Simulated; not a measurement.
Computed with DFT PBE, scalar-relativistic, plane waves, PAW. All cells share a 420 eV cutoff and Γ-centred k meshes spaced about 0.3 Å⁻¹ or finer (0.25 for metals, 2π included). No spin polarisation.

All energies are static (0 K, no zero-point motion).

Two relaxed structures of Cs2SnW3:

A.

```
Cs Sn W
1.0
     3.24627    0.00000    0.00000
     0.00000    3.24627    0.00000
     0.00000    0.00000   16.10934
Cs Sn W
2 1 3
Direct
  0.00000 0.00000 0.99609
  0.50000 0.50000 0.50234
  0.50000 0.50000 0.19082
  0.00000 0.00000 0.71601
  0.00000 0.00000 0.30881
  0.50000 0.50000 0.78593
```

B.

```
Cs Sn W
1.0
     5.39495    0.00000    0.00000
    -2.69748    4.67216    0.00000
     0.00000    0.00000   12.76695
Cs Sn W
2 1 3
Direct
  0.00000 0.00000 0.77318
  0.00000 0.00000 0.22682
  0.00000 0.00000 0.50000
  0.50000 0.00000 0.50000
  0.00000 0.50000 0.50000
  0.50000 0.50000 0.50000
```

Question: Which would you expect to be lower, and how large is the difference?

Answer: B is lower, by 202 meV/atom. A has space group P4mm (No. 99), 28.3 Å³/atom and no gap on its mesh; B has space group P6/mmm (No. 191), 53.6 Å³/atom and no gap. Counting all near atoms (those within 1.25 times the shortest distance at each site; a plus sign parts nearer from farther groups; a slash parts the counts of unlike sites), A has Cs 4+4, Sn 8, W 4/8 and B has Cs 1, Sn 6, W 6. The lower one is the more open, so pressure narrows the difference. Even the lower one lies +1.08 eV/atom against the reference forms of the elements (uncorrected), so neither is stable at this level. Both come from trial cells of a structure search, whose lowest cell (P1, 46.7 Å³/atom) lies 91 meV/atom below the lower of the two.

Spin–orbit coupling, which can matter for W, is left out. A magnetic state wasn't ruled out in cells without spin, among them P6/mmm. With atoms moved at random, B (by 91 meV/atom) fell into a lower structure. A had no clear such test and can be a saddle point. Some types were kept out of the candidates beforehand, so the set may lack a known form.

Wall times, where recorded: PBE cell relaxation (3 runs, 6 atoms), 1.9 to 8.8 min each on 1 to 4 threads; PBE phonon run, 6.8 min on 3 threads. They ran on Arm Neoverse V2. Launch command of the longest: `dft run input.yaml --threads 4 --pin off --max-ram 10240MiB --backend cpu --events-out ev --progress --plain --runs-dir out`. Each time covers all that its run computed. The hosts were shared, and the program was a development build.
